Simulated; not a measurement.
Computed with an electronic-structure code, DFT PBE, scalar-relativistic, plane waves, PAW. All cells share a 420 eV cutoff and Γ-centred k meshes spaced about 0.3 Å⁻¹ or finer (0.25 for metals, 2π included). No spin polarisation.

All energies are static (0 K, no zero-point motion).

Two forms of B2P3 were relaxed alike.

1.

```
B P
1.0
     1.61458    0.93218   14.46798
    -1.61458    0.93218   14.46798
     0.00000   -1.86435   14.46798
B P
4 6
Direct
  0.60694 0.60694 0.60694
  0.87963 0.87963 0.87963
  0.12037 0.12037 0.12037
  0.39306 0.39306 0.39306
  0.65256 0.65256 0.65256
  0.92535 0.92535 0.92535
  0.19878 0.19878 0.19878
  0.07465 0.07465 0.07465
  0.34744 0.34744 0.34744
  0.80122 0.80122 0.80122
```

2.

```
B P
1.0
     3.26048    0.00000    0.00000
    -1.63024    2.82366    0.00000
     0.00000    0.00000   13.66454
B P
4 6
Direct
  0.33333 0.66667 0.18569
  0.33333 0.66667 0.76028
  0.66667 0.33333 0.37709
  0.00000 0.00000 0.56879
  0.33333 0.66667 0.04182
  0.33333 0.66667 0.61630
  0.66667 0.33333 0.23269
  0.00000 0.00000 0.42464
  0.66667 0.33333 0.80908
  0.00000 0.00000 0.95563
```

Question: Which form is favoured at zero pressure, and by what margin per atom?

Answer: Cell 2 is lower, by 182 meV/atom. Cell 1 has space group R-3m (No. 166), 13.1 Å³/atom and no gap on its mesh; cell 2 has space group P3m1 (No. 156), 12.6 Å³/atom and no gap. Cell 1 and cell 2 both hold P–P nets. In cell 1, B on its first site is surrounded by 4 P at 1.97–1.98 Å; around B on its second site lie 4 P at 1.96–1.98 Å; P on its first site has 1 B at 1.98 Å and 3 P at 2.23 Å; 2 more sites not described. In cell 2, B on its first site is surrounded by 4 P at 1.97–1.99 Å; around B on its second site lie 4 P at 1.97–2.00 Å; P on its first site is surrounded by 1 B at 1.97 Å and 3 P at 2.22 Å; 7 more sites not described. Both come from trial cells of a structure search.

No dispersion correction is applied, so the spacing and binding between layers, chains or molecules are poorly described (R-3m, P3m1), and this can change margins and order among such cells. With atoms moved at random, cell 2 came back. Cell 1 had no clear such test and can be a saddle point.

Wall-clock times, where recorded: PBE cell relaxation (2 runs, 10 atoms), 98 s to 4.3 min each on one thread of Intel Xeon Platinum 8488C (Sapphire Rapids); PBE phonon run, 6.4 min on 3 threads of Intel Xeon Platinum 8259CL (Skylake/Cascade Lake). Launch command of the longest: `dft run input.yaml --threads 3 --pin off --max-ram 7680MiB --backend cpu --events-out ev --progress --plain --runs-dir out`. This isn't a like-for-like benchmark. The hosts were shared, and the program was a development build.
